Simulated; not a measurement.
## EuO: a sweep of one setting

```
Eu O
1.0
     0.00000    2.73259    2.73259
     2.73259    0.00000    2.73259
     2.73259    2.73259    0.00000
Eu O
1 1
Direct
  0.00000 0.00000 0.00000
  0.25000 0.25000 0.25000
```

Atoms are numbered in the order listed.

Conventional cell: a = 5.465 Å, b = 5.465 Å, c = 5.465 Å, α = 90.00°, β = 90.00°, γ = 90.00°. Eu (atom 1) has 4 O at 2.37 Å as nearest neighbours. O (atom 2) has 4 Eu at 2.37 Å as nearest neighbours.

The structure comes from a relaxation in the same program, started in the zincblende type, and has space group F-43m. Whether it is a known phase or the ground state wasn't checked.

Where the f shell is localised, expect the real compound to differ from this run without U.

Other magnetic orders may lie lower; this is the state that the run reached.

No spin–orbit coupling, which matters for the heavy atoms here.

The calculation used an electronic-structure code, DFT, PBE, all-electron LAPW, scalar-relativistic.

The runs use a Γ-centred 11×11×11 k mesh, Fermi–Dirac smearing of 0.08 eV, basis error target 0.5 meV/atom, spin-polarised from start moments Eu1 7 μB. One setting is then changed at a time.

| basis error target (meV/atom) | free energy less the base's (meV/atom) | P (GPa) | moment (μB) | cutoff chosen (eV) |
| --- | --- | --- | --- | --- |
| 0.5 (base) | 0.0 | 0.13 | 6.963 | 362 |
| 3 | ? | 0.13 | 6.963 | 298 |
| 10 | ? | 0.14 | 6.963 | 257 |
| 30 | 6.9 | 0.16 | 6.963 | 223 |
| 0.1 | -0.1 | 0.12 | 6.963 | 424 |

Task: What belongs in the row "10", column "free energy less the base's (meV/atom)"?

Result: 2.3.

Task: What belongs in the row "3", column "free energy less the base's (meV/atom)"?

Result: 0.6.

Run times: 5 timed runs behind this (inputs of 2 atoms) took 34 s to 2.3 min of wall time each (median 64 s), on one thread of Intel Xeon 6975P-C (Granite Rapids), where recorded. Some hosts were shared, and the program was a development build.
